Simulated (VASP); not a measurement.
Set up this calculation in VASP 6.6.1, as the native input.

```yaml
Task: single point
Functional: PBE
Dispersion: D4
Potentials_or_basis: VASP PAW PBE potentials, release 64 (O, C)
Cutoff: 400 eV
k_mesh: 1 × 1 × 1
Occupations: gaussian, width 0.01 eV
Spin: no spin polarisation
Further_INCAR_settings: ALGO = Normal; EDIFF = 1e-06; ISYM = 0
```

The structure of O2C lies in POSCAR:

```
CO2                                     
1.0
   12.1554342666      0.0000000000      0.0000000000
    0.0000000000     12.6554342666      0.0000000000
    0.0000000000      0.0000000000     13.1554342666
  O               C             
     2     1
Selective dynamics
Direct
     0.4862752546000024    0.5649009669999998    0.4370815808999993   F   F   F
     0.5145190010528863    0.4394693769791599    0.5665609947385249   T   T   T
     0.5003978090328378    0.5021838403526742    0.5018258090849687   T   T   T
```

The input as run:

INCAR

```
SYSTEM = CO2
  PREC = Accurate
  ENCUT = 400
  EDIFF = 1E-6
  ISMEAR = 0
  SIGMA = 0.01
  LREAL = .False.
  LASPH = .True.
  NELM = 80
  ALGO = Normal
  ISIF = 2
  LWAVE = .False.
  LCHARG = .False.
  GGA = PE
  IVDW = 13
  ISYM = 0
```

KPOINTS

```
regular mesh
0
Gamma
  1 1 1
  0 0 0
```

Potentials or basis: VASP PAW PBE potentials, release 64 (O, C).

Launch:

```sh
$ cat potpaw_PBE.64/O/POTCAR potpaw_PBE.64/C/POTCAR > POTCAR
$ mpirun -np 4 vasp_gam > vasp.out
```

Results of the run:

The largest force is 0.010 eV/Å, the gap between the frontier levels is 8.04 eV and the dispersion energy per atom is -0.009 eV.

Caveat: the standard files for N, O and F lose accuracy on very short bonds.

Run time: 16 s on 4 MPI ranks on AMD EPYC 9R45 (Zen 5) (shared host), peak memory 0.36 GiB a rank.
